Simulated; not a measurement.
# Y3NbO: competing structures

All numbers below come from DFT PBE, scalar-relativistic, plane waves, PAW. Settings: cutoff 420 eV, Γ-centred meshes spaced at most about 0.3 Å⁻¹, and about 0.25 Å⁻¹ or finer for metals (2π included), Gaussian smearing. No spin polarisation.

Energies over the elements count from the elements' standard structures at the same level (O₂ as a molecule), with no fitted energy shifts.

All energies are static (0 K, no zero-point motion). The comparison covers the computed candidates alone. A magnetic state wasn't ruled out in cells without spin, among them Pm-3m at 21.6 Å³/atom, P4/mmm, P-6m2, P6/mmm, Pm-3m at 30.6 Å³/atom.

Invented guesses were relaxed alike, and ends that match in structure were merged. ΔE counts from the first row. Coordination counts Nb or Y atoms around O (for each partner element, those within 1.25 times its shortest distance or 1.15 times the sum of covalent radii, where it is the nearest in units of that sum or under 1.3; the shortest distance is added where it exceeds 1.18 times the sum of covalent radii). The ends were matched against large subsets of the Crystallography Open Database and the Materials Project, so a missing match doesn't prove that a structure is unreported.

```csv
#,reached from,type and space group,atoms,Å³/atom,coordination,ΔE (meV/atom),gap on mesh (eV),in databases
1,Gd3AlC type (Pm-3m),"antiperovskite, Pm-3m (No. 221)",5,21.6,O 6,0,0.00,no match
2,random cell,P4/mmm (No. 123),5,22.3,O 4,39,0.00,no match
3,GaFe3As type (P-6m2),P-6m2 (No. 187),5,26.7,O 3,293,0.00,no match
4,random cell,P6/mmm (No. 191),5,29.4,O 2,951,0.00,no match
5,BaCeO3 type (Pm-3m),"antiperovskite, Pm-3m (No. 221)",5,30.6,O 12 from 3.8 Å,1741,0.00,no match
```

The lowest: Space group Pm-3m (No. 221), cubic, a = 4.761 Å. Y is surrounded by 2 O at 2.38 Å, 4 Nb at 3.37 Å and 8 Y at 3.37 Å; around Nb lie 12 Y at 3.37 Å; O has 6 Y at 2.38 Å. Its energy over the elements is −0.97 eV/atom. Whether it is stable depends on the other phases of the system, which aren't compared here. An observed structure of this formula, if there is one, may be missing.

```
Y Nb O
1.0
     4.76092    0.00000    0.00000
     0.00000    4.76092    0.00000
     0.00000    0.00000    4.76092
Y Nb O
3 1 1
Direct
  0.50000 0.50000 0.00000
  0.50000 0.00000 0.50000
  0.00000 0.50000 0.50000
  0.00000 0.00000 0.00000
  0.50000 0.50000 0.50000
```

The second: Space group P4/mmm (No. 123), tetragonal, a = 3.298 Å, c = 10.252 Å. Around Y on a site of symmetry 4mm lie 1 O at 2.96 Å, 4 Nb at 3.18 Å, 4 Y at 3.30 Å and 4 Y at 3.77 Å; around Y on a site of symmetry 4/mmm lie 4 O at 2.33 Å, 4 Y at 3.30 Å and 8 Y at 3.77 Å; around Nb lie 8 Y at 3.18 Å and 4 Nb at 3.30 Å; around O lie 4 Y at 2.33 Å and 2 Y at 2.96 Å. Counting Nb or Y atoms around O, the first has O 6 and the second has O 4. Shaken at random and relaxed again, row 1 came back. Cells without such a test can be saddle points.

Space group P4/mmm (No. 123). a = 3.298 Å, b = 3.298 Å, c = 10.252 Å, α = 90.00°, β = 90.00°, γ = 90.00°
```tsv
atom	site	symmetry	x	y	z
Y	2h	4mm	0.5000	0.5000	0.7110
Y	1a	4/mmm	0.0000	0.0000	0.0000
Nb	1b	4/mmm	0.0000	0.0000	0.5000
O	1c	4/mmm	0.5000	0.5000	0.0000
```

Some structure types and database cells were kept out of the candidates from the start, so a known form may be missing.
